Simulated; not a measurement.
**Notes on AlPbF5**

```yaml
crystal:
  lattice:
    - [0.00000, 0.00000, 3.81156]
    - [3.97983, -3.32309, 1.90578]
    - [3.97983, 3.32309, -1.90578]
  atoms:
    - { symbol: Pb, position: [0.00000, 0.00000, 0.00000] }
    - { symbol: Al, position: [0.00000, 0.50000, 0.50000] }
    - { symbol: F, position: [0.00000, 0.74200, 0.74200] }
    - { symbol: F, position: [0.00000, 0.25800, 0.25800] }
    - { symbol: F, position: [0.50000, 0.50000, 0.50000] }
    - { symbol: F, position: [0.70900, 0.79100, 0.20900] }
    - { symbol: F, position: [0.29100, 0.20900, 0.79100] }
```

Level: r2SCAN, no spin polarisation; 500 eV; 7×7×7 Γ-centred mesh; fermi-dirac occupations (width 0.1 eV); the program, fixed geometry.

Task: Which element gives electrons and which takes them?

Result: Bader charges in e: Al +2.63, Pb +1.68, F -0.91 to -0.85. In the mean Al gives up most and F takes most.

Task: Is it stable against the elements?

Result: -2.98 eV an atom against the elements' usual phases (free molecules for gases, crystals otherwise, with no correction for O₂ or N₂), so it is bound against them; other compounds may still compete. Relaxing would lower it.

Task: Is the cell too large or too small?

Result: The pressure is 7.4 GPa (compression positive), so with the atoms held at these fractions the cell would first expand; the forces are large, so a full relaxation may end otherwise. The principal stresses -2.5, 5.4, 19.5 GPa differ, so its shape would change too.

Task: Metal or insulator? Give the gap.

Result: The gap is 3.69 eV, indirect (the least direct gap found is 4.62 eV). A semilocal functional usually gives too small a gap.

Task: Which orbitals make up the band edges?

Result: Within 0.7 eV of the edges, the states project mainly on Pb s (50 %) and F p (40 %) below the gap and on Pb p (69 %) above it.

Origin: a known structure type with other elements, at an estimated volume, so it need not be a known compound. Caveats: no spin-orbit coupling, which can shift this gap by tenths of an eV; atoms or cell far from equilibrium.

Timing: the run behind this (7 atoms in its input) needed 59 s of wall time on one thread (processor not recorded). The program was a development build.
